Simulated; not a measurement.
# CuO: relaxation of cell and atoms

Method: DFT, PBE, PAW with the program's default frozen-core files, scalar-relativistic.

Command: `dft run input.yaml --threads 1 --pin off --max-ram 2048MiB --backend cpu --events-out ev --progress --plain --runs-dir out` The run took 10 s on 1 thread of AMD EPYC 9R45 96-Core Processor (Zen 5), with other jobs on the host, peak memory 0.43 GiB.

```yaml
crystal:
  lattice:
    - [0.0, 2.2322827293, 2.2322827293]
    - [2.2322827293, 0.0, 2.2322827293]
    - [2.2322827293, 2.2322827293, 0.0]
  atoms:
    - { symbol: Cu, position: [0.0, 0.0, 0.0] }
    - { symbol: O, position: [0.5, 0.5, 0.5] }
kpoints:
  mp_grid: { grid: [16, 16, 16] }
scf:
  occupations: { method: fermi_dirac, width: 0.08 }
hamiltonian:
  xc: pbe
  pseudopotentials: { kind: paw }
output:
  forces: true
  stress: true
  write_density: true
  write_potential: true
  elf: true
  volumetric_format: npy
relax:
  f_tol: 0.005
  max_steps: 80
  cell: {}
```

The cell is built from the rocksalt type as a first guess.

The cutoff is 420 eV; energies and pressures of the walk include the program's estimate of the Pulay term.

Each frame lists the cell vectors (Å), then Cartesian positions (Å); symmetry keeps all forces zero. Free energies count from the first step, -7190.7315 eV.

The walk took 8 evaluations in all; steps that aren't listed are left out.

Step 1: E = 0.0 meV, P = -18.64 GPa

```
cell 0.0000 2.2323 2.2323 2.2323 0.0000 2.2323 2.2323 2.2323 0.0000
Cu    0.0000    0.0000    0.0000
O     2.2323    2.2323    2.2323
```

Step 2:

```
cell 0.0000 2.1656 2.1656 2.1656 0.0000 2.1656 2.1656 2.1656 0.0000
Cu    0.0000    0.0000    0.0000
O     2.1656    2.1656    2.1656
```

Step 3: E = -215.7 meV, P = 3.39 GPa

```
cell 0.0000 2.1114 2.1114 2.1114 0.0000 2.1114 2.1114 2.1114 0.0000
Cu    0.0000    0.0000    0.0000
O     2.1114    2.1114    2.1114
```

Step 4: E = -217.5 meV, P = -0.35 GPa

```
cell 0.0000 2.1259 2.1259 2.1259 0.0000 2.1259 2.1259 2.1259 0.0000
Cu    0.0000    0.0000    0.0000
O     2.1259    2.1259    2.1259
```

(1) Give the energy, pressure of step 2.

(2) How does the relaxation end?

## Answers

(1) E = -179.5 meV, P = -8.89 GPa
```
Cu    0.0000    0.0000    0.0000
O     2.1656    2.1656    2.1656
```

(2) It converges, with a = 4.245 Å, b = 4.245 Å, c = 4.245 Å, α = 90.00°, β = 90.00°, γ = 90.00° (conventional cell, space group Fm-3m). The last solve (on a basis chosen afresh for the final cell, so its energy is not quite comparable) gives E = -210.0 meV, P = 0.00 GPa:
```
cell 0.0000 2.1225 2.1225 2.1225 0.0000 2.1225 2.1225 2.1225 0.0000
Cu    0.0000    0.0000    0.0000
O     2.1225    2.1225    2.1225
```
